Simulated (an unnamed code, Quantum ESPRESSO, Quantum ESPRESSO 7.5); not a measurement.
## Ag(111), 4 layers, one monolayer of S on fcc sites: capacitance across a vacuum gap

How does the Fermi level of Ag(111), 4 layers, one monolayer of S on fcc sites move as charge is added against a counter-electrode?

Main program and level: Quantum ESPRESSO 7.5; plane-wave DFT, PBE, GBRV ultrasoft pseudopotentials (geometry by the unnamed code with PAW datasets; geometry under PBE).

### 1. The structure

The cell holds 5 atoms: 4 Ag and 1 S. Cell: a = 2.892 Å, b = 2.892 Å, c = 25.084 Å, α = 90.0°, β = 90.0°, γ = 60.0°. It derives from Ag. Vacuum lies along c.

### 2. Geometry from the unnamed code

The geometry comes first, from a plane-wave PAW code, so that the later runs on this slab share one structure.

input.yaml reads:

```yaml
crystal:
  lattice:
    - [2.8920667351, 0.0, 0.0]
    - [1.4460333675, 2.504603262, 0.0]
    - [0.0, 0.0, 25.084087803]
  atoms:
    - { symbol: Ag, position: [0.0, 0.0, 0.3109541021] }
    - { symbol: Ag, position: [0.3333333333, 0.3333333333, 0.4050919723] }
    - { symbol: Ag, position: [0.6666666667, 0.6666666667, 0.4992298425] }
    - { symbol: Ag, position: [0.0, 0.0, 0.5933677126] }
    - { symbol: S, position: [0.3333333333, 0.3333333333, 0.6675438431] }
kpoints:
  mp_grid: { grid: [12, 12, 1] }
hamiltonian:
  xc: pbe
scf:
  occupations: { method: fermi_dirac, width: 0.1 }
  convergence: { dr2_threshold: 1.0e-08 }
efield:
  axis: 3
  dipole_correction: true
  ramp_position: 0.97
  ramp_width: 0.04
relax:
  f_tol: 0.01
  constraints: [{ sites: [0, 1] }]
output:
  write_potential: true
  write_density: true
  volumetric_format: npy
```

Launch:

```console
$ dft run input.yaml --threads 4 --pin off --max-ram 8192MiB --backend cpu --events-out ev --progress --plain --runs-dir out
```

Numbers of over 12 decimals in the logs are rounded to 6 here.

The log of the run:

```text
Engine: dft, aarch64-unknown-linux-gnu
Pseudopotentials: kind: paw
Pseudopotential: Ag, paw, valence charge 19, recommended cutoff 420 eV (normal), Ag.paw
Pseudopotential: S, paw, valence charge 6, recommended cutoff 420 eV (normal), S.paw
Functional definition: PBE
  parameter kappa = 0.804
  parameter beta = 0.066725
  exchange = pbe_x(kappa = kappa, mu = beta*pi^2/3)
  correlation = pbe_c(beta = beta)
Crystal: 5 atoms, lattice volume = 181.696 Å³
Basis set: ecut = 420 eV, 3551 PW (Γ), exchange–correlation on 40×40×360 points (8 copies of the dense FFT grid, shifted against one another)
Bands: 50, of which v1, the nominal top of the filled ones, is band 41 counted from 1 (40 counted from 0)
Symmetry: 6 space group operations
Space group: P3m1 (ITA 156), of the structure as read, at distance tolerance 5.7e-5 Å
k-points: 19 of 144 (time reversal used)
Non-local potential: Ag, projectors of the file, l = 0: 3, l = 1: 2, l = 2: 2, l = 3: 1
Non-local potential: S, projectors of the file, l = 0: 2, l = 1: 2, l = 2: 2
PAW form: soft (Blöchl's): semilocal exchange-correlation on the pseudo side does not see the compensation charge
PAW one-centre angular grid: Ag, 590 points (default); XC on 64 Gauss nodes
PAW one-centre angular grid: S, 110 points (default); XC on 64 Gauss nodes
Initial density: superposition of atomic densities (neutral atoms: chi_scale 0, normalization atom), corrected by the library's trained network
Initial wavefunctions: pseudopotential atomic-orbital guess
Functional: x = pbe(κ = 0.804, μ = 0.219515), c = pbe(β = 0.066725)
SCF iter   1: F=—  HF=-31262.863224 eV  |F-HF|=—  |Δ(HF+E_count)|=         —  Δρ=6.89e-3  dr2=2.30e0  ethr=1.77e-3  p=-0.056 e·Å  D=-5.54e-2 V/Å  ΔV_dip=1.39 eV  dr2_dipole=1.26e0  V_vac-E_F(+/−)=5.59/4.20 eV  ⟨swp⟩=8.9  Hψ=4241  notcnv=0  defer=24
efield: sawtooth ramp at fractional position 0.9700 (set: `efield.ramp_position`, or a place that a band, a saddle search or an elastic batch's reference lends), width 0.0400; the density the first Hamiltonian is built on has a dipole p = -0.056 e·Å; the dipole correction subtracts the counter field D = -5.54e-2 V/Å, which shifts the + side's vacuum level by +1.39 eV against the − side's; the planar-averaged density in the ramp window peaks in size at 2.2e-5 e/Å³
preconditioner: auto → LDOS  [metal: Δε(μ)=0.153 eV  Ē_g=9.738 eV  σ=0.100 eV  W_gap=0.36  n_scr=18 (ndim 8)  ℏωp=19.5 eV  f_vac=0.516  D(μ)=1.89/eV (n_scr^D=10)  β→1.0]
SCF iter   2: F=—  HF=-31262.825309 eV  |F-HF|=—  |Δ(HF+E_count)|=   3.79e-2  Δρ=3.01e-3  dr2=1.48e-1  ethr=1.77e-3  p=-0.042 e·Å  D=-4.14e-2 V/Å  ΔV_dip=1.04 eV  dr2_dipole=5.77e-2  V_vac-E_F(+/−)=5.50/4.46 eV  ⟨swp⟩=2.0  Hψ=1158  notcnv=0  defer=31
SCF iter   3: F=—  HF=-31262.820477 eV  |F-HF|=—  |Δ(HF+E_count)|=   4.83e-3  Δρ=6.61e-4  dr2=3.30e-3  ethr=1.80e-4  p=-0.042 e·Å  D=-4.21e-2 V/Å  ΔV_dip=1.06 eV  dr2_dipole=1.07e-3  V_vac-E_F(+/−)=5.52/4.46 eV  ⟨swp⟩=1.5  Hψ=951  notcnv=0  defer=37
SCF iter   4: F=—  HF=-31262.820821 eV  |F-HF|=—  |Δ(HF+E_count)|=   3.44e-4  Δρ=2.17e-4  dr2=1.71e-4  ethr=4.02e-6  p=-0.042 e·Å  D=-4.23e-2 V/Å  ΔV_dip=1.06 eV  dr2_dipole=3.21e-5  V_vac-E_F(+/−)=5.52/4.45 eV  ⟨swp⟩=2.2  Hψ=1261  notcnv=0  defer=37
SCF iter   5: F=—  HF=-31262.820818 eV  |F-HF|=—  |Δ(HF+E_count)|=   3.56e-6  Δρ=9.57e-5  dr2=2.75e-5  ethr=2.08e-7  p=-0.043 e·Å  D=-4.25e-2 V/Å  ΔV_dip=1.07 eV  dr2_dipole=1.19e-6  V_vac-E_F(+/−)=5.52/4.45 eV  ⟨swp⟩=2.7  Hψ=1654  notcnv=0  defer=37
SCF iter   6: F=—  HF=-31262.820886 eV  |F-HF|=—  |Δ(HF+E_count)|=   6.81e-5  Δρ=3.09e-5  dr2=2.29e-6  ethr=3.35e-8  p=-0.043 e·Å  D=-4.25e-2 V/Å  ΔV_dip=1.07 eV  dr2_dipole=3.88e-8  V_vac-E_F(+/−)=5.52/4.45 eV  ⟨swp⟩=2.2  Hψ=1493  notcnv=0  defer=37
SCF iter   7: F=—  HF=-31262.820907 eV  |F-HF|=—  |Δ(HF+E_count)|=   2.09e-5  Δρ=1.55e-5  dr2=5.10e-7  ethr=2.79e-9  p=-0.043 e·Å  D=-4.26e-2 V/Å  ΔV_dip=1.07 eV  dr2_dipole=3.70e-8  V_vac-E_F(+/−)=5.52/4.45 eV  ⟨swp⟩=2.3  Hψ=1726  notcnv=0  defer=36
SCF iter   8: F=—  HF=-31262.820906 eV  |F-HF|=—  |Δ(HF+E_count)|=   3.72e-8  Δρ=3.90e-6  dr2=5.41e-8  ethr=6.21e-10  p=-0.043 e·Å  D=-4.26e-2 V/Å  ΔV_dip=1.07 eV  dr2_dipole=1.32e-10  V_vac-E_F(+/−)=5.52/4.45 eV  ⟨swp⟩=2.4  Hψ=1650  notcnv=0  defer=36
SCF iter   9: F=—  HF=-31262.820906 eV  |F-HF|=—  |Δ(HF+E_count)|=   8.55e-9  Δρ=2.54e-6  dr2=1.40e-8  ethr=1.22e-11  p=-0.043 e·Å  D=-4.26e-2 V/Å  ΔV_dip=1.07 eV  dr2_dipole=1.56e-11  V_vac-E_F(+/−)=5.52/4.45 eV  ⟨swp⟩=9.0  Hψ=6097  notcnv=0
SCF iter  10: F=-31262.820906 eV  HF=-31262.820906 eV  |F-HF|=8.66e-10  |Δ(HF+E_count)|=   2.74e-9  Δρ=4.31e-7  dr2=7.96e-10  ethr=1.22e-11  p=-0.043 e·Å  D=-4.26e-2 V/Å  ΔV_dip=1.07 eV  dr2_dipole=1.10e-12  V_vac-E_F(+/−)=5.52/4.45 eV  ⟨swp⟩=8.3  Hψ=5647  notcnv=0
SCF 1 converged in 10 iterations: F = -31262.820906 eV  dr2 = 7.96e-10
  greatest PAW one-centre occupation: 1.000 electrons in one spin orbital (limit 2), on the Ag atom at site 2 (counted from 0), in its partial waves of l = 0
relax step   1: F+E_penalty+E_count = -31262.82090649 eV  Δ(F+E_penalty+E_count) = +0.000e0 eV  max|allowed force component| = 1.432e0 eV/Å  Δτ_max = 0.0000 Å  (10 SCF iters, accepted)
Initial density: handed on by an earlier stage of this run
Initial wavefunctions: those handed on with the density
iter 1 solved again at ethr=5.21e-5 eV; its pass at ethr=3.10e-3 eV (dr2=4.27e-2 eV) is discarded
SCF iter   1: F=—  HF=-31262.968514 eV  |F-HF|=—  |Δ(HF+E_count)|=         —  Δρ=5.13e-3  dr2=4.58e-2  ethr=5.21e-5  p=-0.043 e·Å  D=-4.26e-2 V/Å  ΔV_dip=1.07 eV  dr2_dipole=5.75e-5  V_vac-E_F(+/−)=5.53/4.46 eV  ⟨swp⟩=2.0  Hψ=3851  notcnv=0  defer=36
efield: sawtooth ramp at fractional position 0.9700 (set: `efield.ramp_position`, or a place that a band, a saddle search or an elastic batch's reference lends), width 0.0400; the density the first Hamiltonian is built on has a dipole p = -0.043 e·Å; the dipole correction subtracts the counter field D = -4.26e-2 V/Å, which shifts the + side's vacuum level by +1.07 eV against the − side's; the planar-averaged density in the ramp window peaks in size at 7.1e-7 e/Å³
preconditioner: auto → LDOS  [metal: Δε(μ)=0.097 eV  Ē_g=9.546 eV  σ=0.100 eV  W_gap=0.23  n_scr=18 (ndim 8)  ℏωp=19.5 eV  f_vac=0.509  D(μ)=2.49/eV (n_scr^D=12)  β→1.0]
SCF iter   2: F=—  HF=-31262.962300 eV  |F-HF|=—  |Δ(HF+E_count)|=   6.21e-3  Δρ=2.22e-3  dr2=1.81e-2  ethr=5.21e-5  p=-0.046 e·Å  D=-4.58e-2 V/Å  ΔV_dip=1.15 eV  dr2_dipole=2.94e-3  V_vac-E_F(+/−)=5.60/4.45 eV  ⟨swp⟩=2.1  Hψ=1745  notcnv=0  defer=36
[...]
SCF iter   4: F=—  HF=-31263.015072 eV  |F-HF|=—  |Δ(HF+E_count)|=   2.62e-4  Δρ=2.48e-4  dr2=1.89e-4  ethr=1.38e-6  p=-0.048 e·Å  D=-4.79e-2 V/Å  ΔV_dip=1.20 eV  dr2_dipole=7.44e-7  V_vac-E_F(+/−)=5.66/4.46 eV  ⟨swp⟩=2.9  Hψ=1945  notcnv=0  defer=36
SCF iter   5: F=—  HF=-31263.015040 eV  |F-HF|=—  |Δ(HF+E_count)|=   3.21e-5  Δρ=6.20e-5  dr2=1.48e-5  ethr=2.30e-7  p=-0.048 e·Å  D=-4.77e-2 V/Å  ΔV_dip=1.20 eV  dr2_dipole=1.55e-6  V_vac-E_F(+/−)=5.65/4.46 eV  ⟨swp⟩=2.1  Hψ=1360  notcnv=0  defer=36
SCF iter   6: F=—  HF=-31263.015030 eV  |F-HF|=—  |Δ(HF+E_count)|=   9.75e-6  Δρ=1.76e-5  dr2=1.14e-6  ethr=1.81e-8  p=-0.048 e·Å  D=-4.77e-2 V/Å  ΔV_dip=1.20 eV  dr2_dipole=3.76e-8  V_vac-E_F(+/−)=5.65/4.46 eV  ⟨swp⟩=2.1  Hψ=1480  notcnv=0  defer=36
SCF iter   7: F=—  HF=-31263.015093 eV  |F-HF|=—  |Δ(HF+E_count)|=   6.30e-5  Δρ=7.40e-6  dr2=2.68e-7  ethr=1.39e-9  p=-0.048 e·Å  D=-4.77e-2 V/Å  ΔV_dip=1.20 eV  dr2_dipole=6.14e-8  V_vac-E_F(+/−)=5.65/4.46 eV  ⟨swp⟩=2.0  Hψ=1423  notcnv=0  defer=36
SCF iter   8: F=—  HF=-31263.015093 eV  |F-HF|=—  |Δ(HF+E_count)|=   3.54e-8  Δρ=1.85e-6  dr2=1.53e-8  ethr=3.26e-10  p=-0.048 e·Å  D=-4.77e-2 V/Å  ΔV_dip=1.20 eV  dr2_dipole=4.73e-10  V_vac-E_F(+/−)=5.65/4.46 eV  ⟨swp⟩=2.1  Hψ=1384  notcnv=0  defer=36
SCF iter   9: F=-31263.015093 eV  HF=-31263.015093 eV  |F-HF|=2.70e-9  |Δ(HF+E_count)|=   5.28e-9  Δρ=5.34e-7  dr2=8.15e-10  ethr=1.22e-11  p=-0.048 e·Å  D=-4.77e-2 V/Å  ΔV_dip=1.20 eV  dr2_dipole=1.32e-12  V_vac-E_F(+/−)=5.65/4.46 eV  ⟨swp⟩=8.8  Hψ=5851  notcnv=0
SCF 3 converged in 9 iterations: F = -31263.015093 eV  dr2 = 8.15e-10
relax step   3: F+E_penalty+E_count = -31263.01509307 eV  Δ(F+E_penalty+E_count) = -5.641e-2 eV  max|allowed force component| = 1.014e-1 eV/Å  Δτ_max = 0.1661 Å  (9 SCF iters, accepted)
SCF iter   1: F=—  HF=-31263.017745 eV  |F-HF|=—  |Δ(HF+E_count)|=         —  Δρ=1.25e-3  dr2=2.59e-3  ethr=2.98e-5  p=-0.048 e·Å  D=-4.77e-2 V/Å  ΔV_dip=1.20 eV  dr2_dipole=1.91e-4  V_vac-E_F(+/−)=5.66/4.46 eV  ⟨swp⟩=4.0  Hψ=2348  notcnv=0  defer=37
efield: sawtooth ramp at fractional position 0.9700 (set: `efield.ramp_position`, or a place that a band, a saddle search or an elastic batch's reference lends), width 0.0400; the density the first Hamiltonian is built on has a dipole p = -0.048 e·Å; the dipole correction subtracts the counter field D = -4.77e-2 V/Å, which shifts the + side's vacuum level by +1.20 eV against the − side's; the planar-averaged density in the ramp window peaks in size at 6.8e-7 e/Å³
preconditioner: auto → LDOS  [metal: Δε(μ)=0.065 eV  Ē_g=9.427 eV  σ=0.100 eV  W_gap=0.16  n_scr=18 (ndim 8)  ℏωp=19.5 eV  f_vac=0.500  D(μ)=2.58/eV (n_scr^D=12)  β→1.0]
SCF iter   2: F=—  HF=-31263.017357 eV  |F-HF|=—  |Δ(HF+E_count)|=   3.88e-4  Δρ=5.07e-4  dr2=5.39e-4  ethr=3.16e-6  p=-0.048 e·Å  D=-4.83e-2 V/Å  ΔV_dip=1.21 eV  dr2_dipole=1.04e-4  V_vac-E_F(+/−)=5.67/4.46 eV  ⟨swp⟩=2.0  Hψ=1575  notcnv=0  defer=37
SCF iter   3: F=—  HF=-31263.017248 eV  |F-HF|=—  |Δ(HF+E_count)|=   1.09e-4  Δρ=1.67e-4  dr2=4.85e-5  ethr=6.57e-7  p=-0.049 e·Å  D=-4.84e-2 V/Å  ΔV_dip=1.21 eV  dr2_dipole=1.11e-6  V_vac-E_F(+/−)=5.68/4.46 eV  ⟨swp⟩=2.0  Hψ=1571  notcnv=0  defer=37
SCF iter   4: F=—  HF=-31263.017281 eV  |F-HF|=—  |Δ(HF+E_count)|=   3.29e-5  Δρ=3.93e-5  dr2=4.67e-6  ethr=5.92e-8  p=-0.049 e·Å  D=-4.85e-2 V/Å  ΔV_dip=1.22 eV  dr2_dipole=8.17e-8  V_vac-E_F(+/−)=5.68/4.46 eV  ⟨swp⟩=3.0  Hψ=1828  notcnv=0  defer=37
SCF iter   5: F=—  HF=-31263.017318 eV  |F-HF|=—  |Δ(HF+E_count)|=   3.69e-5  Δρ=8.32e-6  dr2=2.93e-7  ethr=5.69e-9  p=-0.049 e·Å  D=-4.84e-2 V/Å  ΔV_dip=1.21 eV  dr2_dipole=1.42e-7  V_vac-E_F(+/−)=5.68/4.46 eV  ⟨swp⟩=2.2  Hψ=1419  notcnv=0  defer=37
SCF iter   6: F=—  HF=-31263.017318 eV  |F-HF|=—  |Δ(HF+E_count)|=   1.77e-7  Δρ=2.78e-6  dr2=3.08e-8  ethr=3.57e-10  p=-0.049 e·Å  D=-4.84e-2 V/Å  ΔV_dip=1.21 eV  dr2_dipole=2.95e-9  V_vac-E_F(+/−)=5.68/4.46 eV  ⟨swp⟩=2.1  Hψ=1400  notcnv=0  defer=37
SCF iter   7: F=-31263.017318 eV  HF=-31263.017318 eV  |F-HF|=2.51e-9  |Δ(HF+E_count)|=   3.30e-8  Δρ=1.30e-6  dr2=7.73e-9  ethr=1.22e-11  p=-0.049 e·Å  D=-4.84e-2 V/Å  ΔV_dip=1.21 eV  dr2_dipole=2.96e-10  V_vac-E_F(+/−)=5.68/4.46 eV  ⟨swp⟩=9.0  Hψ=5989  notcnv=0
SCF 4 converged in 7 iterations: F = -31263.017318 eV  dr2 = 7.73e-9
relax step   4: F+E_penalty+E_count = -31263.01731811 eV  Δ(F+E_penalty+E_count) = -2.225e-3 eV  max|allowed force component| = 7.508e-3 eV/Å  Δτ_max = 0.0457 Å  (7 SCF iters, accepted)
NSCF: frozen V_eff on 19 k-points
the band table was solved once a step of the walk had ended and its energy, with any forces and stress, was formed, with the checks that follow a solve (5014 applications of the Hamiltonian). They found nothing against the state; the energy, forces and stress were not computed again (output.eigenvalues in the input reference)
WARN: The input density's exchange-correlation potential varies sharply where the density is thin. Do not read a vacuum level from v_tot or v_xc, or from such a field of the output density. On a cell that repeats whose density bears no net charge and no dipole along the vacuum's axis use v_es (v_loc + v_h of the components); under efield.dipole_correction with no amplitude use v_es + v_field, which holds any external [...]
SCF converged after 7 iterations
Free energy (F): -31263.017318 eV
Harris-Foulkes:  -31263.017318 eV  (|F-HF|=2.51e-9)
Internal energy: -31262.937976 eV  (E = F + TS)
E sigma→0 (E₀):  -31262.977647 eV
Entropy (-TS):   -0.079342 eV (-15.868 meV/atom)
Fermi energy:    4.577917 eV
Dipole field:    D = -0.048401 V/Å  (p = -0.048600 e·Å, saw-weighted, corrected)
Work function:   Φ+ = 5.6757 eV   Φ− = 4.4617 eV
Levels:          The Fermi level and band energies are counted from a zero that moves with the ramp; work functions are not
--- Per-component energies (eV) ---
  E_band       = -1907.488399
  E_kinetic    = 2212.565194
  E_local      = -129686.934518  (includes V_loc(G=0)·N_el)
  E_nonlocal   = 350.180608
  E_hartree    = 63947.333560
  E_xc         = -834.369074
  E_vxc        = -1024.065483  (∫ρ·V_xc dr)
  E_paw        = -16208.837772  (= ΣΔE_a)
  E_vpaw       = -1651.932007  (= ΣTr[D̂ρ^β])
  E_aug_tail   = 0.001311  (compensation charges beyond the density's cutoff)
  E_efield     = 0.001176  (sawtooth field / dipole correction)
  E_vefield    = -1.947794  (∫n·V_field dr)
  E_ewald      = 48957.121540
  E_smearing   = -0.079342  (= −TS)
  E_closure    = -0.000000  (closes the sum)
  Σ components = -31263.017318   (vs F -31263.017318, Δ=0.00e0)
--- Forces (eV/Å), atoms counted from 1 ---
  atom   1  Ag    -0.00000000     0.00000000    -0.13363740
  atom   2  Ag     0.00000000    -0.00000000     0.12906242
  atom   3  Ag    -0.00000000    -0.00000000     0.00143060
  atom   4  Ag    -0.00000000    -0.00000000     0.00750802
  atom   5  S     -0.00000000    -0.00000000    -0.00436391
  max |Σ_I F_I| component: 2.76e-7 eV/Å
--- Band table (eV; the first three rows and the last of 19) ---
  k-point 0: bands = [... 37 lower, 1.2679, 1.5521, 1.5521, 1.9208, 4.2600, 6.8814, 6.8814, 7.7539, ... 5 higher]
  k-point 1: bands = [... 37 lower, 1.2692, 1.4105, 1.5575, 2.4637, 4.6017, 6.1796, 6.7187, 7.8976, ... 5 higher]
  k-point 2: bands = [... 37 lower, 1.2665, 1.5695, 1.7448, 3.2315, 4.6330, 5.4211, 6.3188, 8.2645, ... 5 higher]
  k-point 18: bands = [... 37 lower, 1.6848, 1.8589, 4.1651, 7.9980, 8.1839, 8.3130, 8.8660, 9.0770, ... 5 higher]
--- Relaxed structure (4 steps of the walk, 4 accepted, 0 SCFs on fresh bases) ---
  F+E_penalty+E_count = -31263.01731811 eV   max|allowed force component| = 7.508e-3 eV/Å
  atoms:
    - { symbol: Ag, position: [-1.4802973661453342e-17, -1.480297366145334e-17, 0.310954] }
    - { symbol: Ag, position: [0.333333, 0.333333, 0.4050919723] }
    - { symbol: Ag, position: [0.666667, 0.666667, 0.501163] }
    - { symbol: Ag, position: [-1.173280014066597e-17, -1.617846812168898e-17, 0.597079] }
    - { symbol: S, position: [0.333333, 0.333333, 0.683712] }
```

Run time: 14 s. Hardware: 4 threads of Arm Neoverse V2, shared host; peak memory 0.54 GiB; 51 s of CPU time.

Step by step:

```tsv
step	energy less that of the first step (eV)	largest force component (eV/Å)
1	0.0000	1.4325
2	-0.1378	0.6751
3	-0.1942	0.1014
4	-0.1964	0.0075
```

Forces are held to the 6 operations that the run works with; a distortion that breaks them can't arise in this run.

The atoms that moved most (Å):

```tsv
atom	dx	dy	dz	length
S5	0.000	0.000	0.406	0.406
Ag4	0.000	0.000	0.093	0.093
Ag3	0.000	0.000	0.048	0.048
```

Final coordinates:

```cif
data_structure
_symmetry_space_group_name_H-M 'P 1'
_symmetry_Int_Tables_number 1
_cell_length_a 2.8921
_cell_length_b 2.8921
_cell_length_c 25.0841
_cell_angle_alpha 90.000
_cell_angle_beta 90.000
_cell_angle_gamma 60.000
_cell_volume 181.70
loop_
_atom_site_label
_atom_site_type_symbol
_atom_site_fract_x
_atom_site_fract_y
_atom_site_fract_z
_atom_site_occupancy
Ag1 Ag 0.00000 0.00000 0.31095 1
Ag2 Ag 0.33333 0.33333 0.40509 1
Ag3 Ag 0.66667 0.66667 0.50116 1
Ag4 Ag 0.00000 0.00000 0.59708 1
S5 S 0.33333 0.33333 0.68371 1
```

The relaxation lowers the energy by 39 meV an atom. Held were the atoms numbered 1 and 2; the forces quoted are those on the free ones.

Read from the output:

- free energy: -31263.0173 eV
- energy at zero smearing: -31262.9776 eV
- smearing term TS: 0.07934 eV
- Fermi energy: 4.578 eV
- symmetry operations: 6
- work function of the upper face: 5.676 eV
- work function of the lower face: 4.462 eV
- dipole along the normal: -0.04860 e·Å

(Continued in part 2 of 5.)

[Logs are printed without paths, hosts, clocks, repeated set-up lines and the standing remarks that a program may print on its own settings, such as how far it seeks lower states.]

[Hosts, paths, dates, database ids (printed as entryN), source tags and the programs' standing remarks are cut or masked in the printed files.]

[Maps of the electrostatic potential energy from the unnamed code leave out the sawtooth potential of an applied field or a dipole correction, so their vacuum need not be flat; planar profiles and work functions include it.]
